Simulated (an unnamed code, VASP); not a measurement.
**CsI: VASP beside the unnamed code**

Contents of POSCAR:

```
CsI
1.0
    0.0000000000      3.8932108015      3.8932108015
    3.8932108015      0.0000000000      3.8932108015
    3.8932108015      3.8932108015      0.0000000000
Cs I
1 1
Direct
    0.0000000000      0.0000000000      0.0000000000
    0.5000000000      0.5000000000      0.5000000000
```

The input INCAR.step1:

```
PREC = Accurate
ENCUT = 520
EDIFF = 1E-5
ISMEAR = 0
SIGMA = 0.01
LREAL = False
LASPH = True
NELM = 100
ALGO = Normal
ISIF = 2
LWAVE = True
NBANDS = 15
GGA = PE
```

INCAR.step2

```
PREC = Accurate
ENCUT = 520
EDIFF = 1E-6
ISMEAR = 0
SIGMA = 0.01
LREAL = False
LASPH = True
NELM = 100
ALGO = Normal
ISIF = 2
LWAVE = False
LCHARG = True
GGA = PE
LHFCALC = True
HFSCREEN = 0.2079
PRECFOCK = Normal
LELF = True
LVHAR = True
NBANDS = 15
ISTART = 1
```

File KPOINTS:

```
regular mesh
0
Gamma
  4 4 4
```

Input for the unnamed code:

```yaml
crystal:
  lattice:
    - [0.0, 3.8932108015, 3.8932108015]
    - [3.8932108015, 0.0, 3.8932108015]
    - [3.8932108015, 3.8932108015, 0.0]
  atoms:
    - { symbol: Cs, position: [0.0, 0.0, 0.0] }
    - { symbol: I, position: [0.5, 0.5, 0.5] }
kpoints:
  mp_grid: { grid: [4, 4, 4] }
hamiltonian:
  xc: hse06
scf:
  occupations: { method: fixed }
  n_extra_bands: 4
output:
  forces: true
  stress: true
  eigenvalues: true
```

The cell was built by a generator and needn't be a form met in nature.

Alike in both runs: task single point; functional HSE06; k mesh 4 × 4 × 4; no spin polarisation.

```csv
,VASP,unnamed code
version,VASP 6.6.1,unnamed code
potentials or method,"VASP PAW PBE potentials, release 64 (Cs_sv, I)","plane waves, PAW"
plane-wave cutoff (eV),520,420
occupations,"gaussian, width 0.01 eV",fixed
valence electrons in the cell,16,26
```

|  | VASP | unnamed code | unnamed code less VASP |
| --- | --- | --- | --- |
| gap on the k mesh at the Fermi level (eV) | 4.87 | 4.89 | +0.013 |
| pressure (GPa) | 0.1 | 0.1 | +0.01 |

The two sets of potentials don't hold the same shells in valence. The unnamed code warned: «stress_exchange_threshold_loose».

Caveats: the PAW data sets were made with another functional, which shifts forces and pressure a little (VASP); spin-orbit coupling is left out, which moves the levels of the heavy elements.

Cost of the runs:

- unnamed code: 10 s of wall time on 4 threads (processor not recorded), started by `dft run input.yaml --threads 4 --pin off --max-ram 3686MiB --backend cpu --events-out ev --progress --plain --runs-dir out`.

Each run was timed once on a host shared with other jobs, which can slow it. A run may also have computed things that aren't shown. The unnamed code was a development build.
